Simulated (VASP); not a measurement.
## Co3Si8: relaxation of the atoms with LDA

Slab: Co3Si8, a slab with vacuum.

```xyz
22
Lattice="3.8403 0.0000 0.0000 -1.9201 3.3258 0.0000 0.0000 0.0000 36.2440" Properties=species:S:1:pos:R:3 pbc="T T T"
Si    0.0000    2.2172    6.5000
Si    1.9201    1.1086    7.2800
Si    1.9201    1.1086    9.6300
Si    0.0000    2.2172   11.1740
Si    0.0000    0.0000   12.7180
Si    1.9201    1.1086   14.2620
Si    0.0000    2.2172   15.8060
Si    0.0000    0.0000   17.3500
Si    1.9201    1.1086   18.8940
Si    0.0000    2.2172   20.4380
Si    0.0000    0.0000   21.9820
Si    1.9201    1.1086   23.5260
Si    0.0000    2.2172   25.0700
Si    0.0000    0.0000   26.6140
Si    0.0000    0.0000   28.9640
Si    0.0000    2.2172   29.7440
Co    0.0000    0.0000   10.4020
Co    0.0000    2.2172   13.4900
Co    1.9201    1.1086   16.5780
Co    0.0000    0.0000   19.6660
Co    0.0000    2.2172   22.7540
Co    1.9201    1.1086   25.8420
```

The cell was built by a generator and needn't be a form met in nature.

- Program: VASP 6.6.1
- Task: relaxation of the atoms
- Functional: LDA
- Potentials or basis: VASP PAW LDA potentials, release 64 (Si, Co)
- Cutoff: 520 eV
- k mesh: 13 × 13 × 1
- Occupations: methfessel-paxton, width 0.1 eV
- Spin: no spin polarisation
- Further INCAR settings: ALGO = Normal; EDIFF = 1e-06; IBRION = 2; EDIFFG = -0.01; NSW = 40

```yaml
Energy_gained_by_relaxing: 30.8 meV/atom
Ionic_steps: 29
Largest_force_after_relaxing: 0.009 eV/Å
Band_gap_on_the_k_mesh: none (metal or under the smearing width)
```

Forces on the atoms (eV/Å):
```
Si   0.000  0.000 -0.006
Si   0.000  0.000  0.007
Si   0.000  0.000 -0.001
Si   0.000  0.000  0.008
Si   0.000  0.000  0.008
Si   0.000  0.000 -0.004
Si   0.000  0.000  0.009
Si   0.000  0.000 -0.004
Si   0.000  0.000  0.004
Si   0.000  0.000 -0.009
Si   0.000  0.000  0.004
Si   0.000  0.000 -0.008
Si   0.000  0.000 -0.008
Si   0.000  0.000  0.001
Si   0.000  0.000 -0.007
Si   0.000  0.000  0.006
Co   0.000  0.000  0.004
Co   0.000  0.000  0.006
Co   0.000  0.000  0.000
Co   0.000  0.000  0.000
Co   0.000  0.000 -0.006
Co   0.000  0.000 -0.004
```

The path:
| step | energy change (eV) | largest force (eV/Å) | pressure (GPa) |
| --- | --- | --- | --- |
| 1 | 0.0000 | 1.1101 | -7.02 |
| 2 | -0.2024 | 0.5413 | -6.81 |
| 3 | -0.2654 | 0.3996 | -6.46 |
| 4 | -0.2980 | 0.3717 | -6.34 |
| 5 | -0.3466 | 0.2829 | -6.01 |
| 6 | -0.3796 | 0.2234 | -5.89 |
| 7 | -0.4432 | 0.3352 | -5.48 |
| 8 | -0.3768 | 0.9879 | -4.41 |
| 9 | -0.4527 | 0.4846 | -5.25 |
| 10 | -0.4757 | 0.4319 | -5.14 |
| 11 | -0.5322 | 0.2832 | -4.82 |
| 12 | -0.5880 | 0.4782 | -4.12 |
| 13 | -0.6224 | 0.2734 | -3.95 |
| 14 | -0.6365 | 0.1939 | -3.74 |
| 15 | -0.6479 | 0.1133 | -3.65 |
| 16 | -0.6559 | 0.1843 | -3.43 |
| 17 | -0.6668 | 0.1096 | -3.36 |
| 18 | -0.6697 | 0.1899 | -3.29 |
| 19 | -0.6753 | 0.0626 | -3.20 |
| 20 | -0.6753 | 0.0701 | -3.18 |
| 21 | -0.6764 | 0.0431 | -3.17 |
| 22 | -0.6765 | 0.0400 | -3.13 |
| 23 | -0.6769 | 0.0243 | -3.14 |
| 24 | -0.6769 | 0.0284 | -3.11 |
| 25 | -0.6772 | 0.0246 | -3.12 |
| 26 | -0.6776 | 0.0452 | -3.06 |
| 27 | -0.6778 | 0.0337 | -3.03 |
| 28 | -0.6781 | 0.0180 | -2.99 |
| 29 | -0.6781 | 0.0093 | -2.98 |

Final structure:
```cif
data_structure
_symmetry_space_group_name_H-M 'P 1'
_symmetry_Int_Tables_number 1
_cell_length_a 3.8403
_cell_length_b 3.8403
_cell_length_c 36.2440
_cell_angle_alpha 90.000
_cell_angle_beta 90.000
_cell_angle_gamma 120.000
_cell_volume 462.91
loop_
_atom_site_label
_atom_site_type_symbol
_atom_site_fract_x
_atom_site_fract_y
_atom_site_fract_z
_atom_site_occupancy
Si1 Si 0.33333 0.66667 0.19448 1
Si2 Si 0.66667 0.33333 0.21227 1
Si3 Si 0.66667 0.33333 0.27867 1
Si4 Si 0.33333 0.66667 0.31316 1
Si5 Si 0.00000 0.00000 0.35781 1
Si6 Si 0.66667 0.33333 0.39598 1
Si7 Si 0.33333 0.66667 0.43947 1
Si8 Si 0.00000 0.00000 0.47833 1
Si9 Si 0.66667 0.33333 0.52167 1
Si10 Si 0.33333 0.66667 0.56053 1
Si11 Si 0.00000 0.00000 0.60402 1
Si12 Si 0.66667 0.33333 0.64219 1
Si13 Si 0.33333 0.66667 0.68684 1
Si14 Si 0.00000 0.00000 0.72133 1
Si15 Si 0.00000 0.00000 0.78773 1
Si16 Si 0.33333 0.66667 0.80552 1
Co1 Co 0.00000 0.00000 0.29623 1
Co2 Co 0.33333 0.66667 0.37625 1
Co3 Co 0.66667 0.33333 0.45871 1
Co4 Co 0.00000 0.00000 0.54129 1
Co5 Co 0.33333 0.66667 0.62375 1
Co6 Co 0.66667 0.33333 0.70377 1
```

Levels at points of the mesh, in eV from the Fermi level:
| k point | band 57 | band 58 | band 59 | band 60 | band 61 | band 62 |
| --- | --- | --- | --- | --- | --- | --- |
| (0.00, 0.00, 0.00) | 1.25 | 1.47 | 1.49 | 1.49 | 1.70 | 1.92 |

It took 96 min on 4 MPI ranks on Intel(R) Xeon(R) Platinum 8559C (Emerald Rapids), on a shared host, peak memory 0.8 GiB a rank.

Spin polarisation is off, so any magnetic state and its effect on volume and gap are missing.
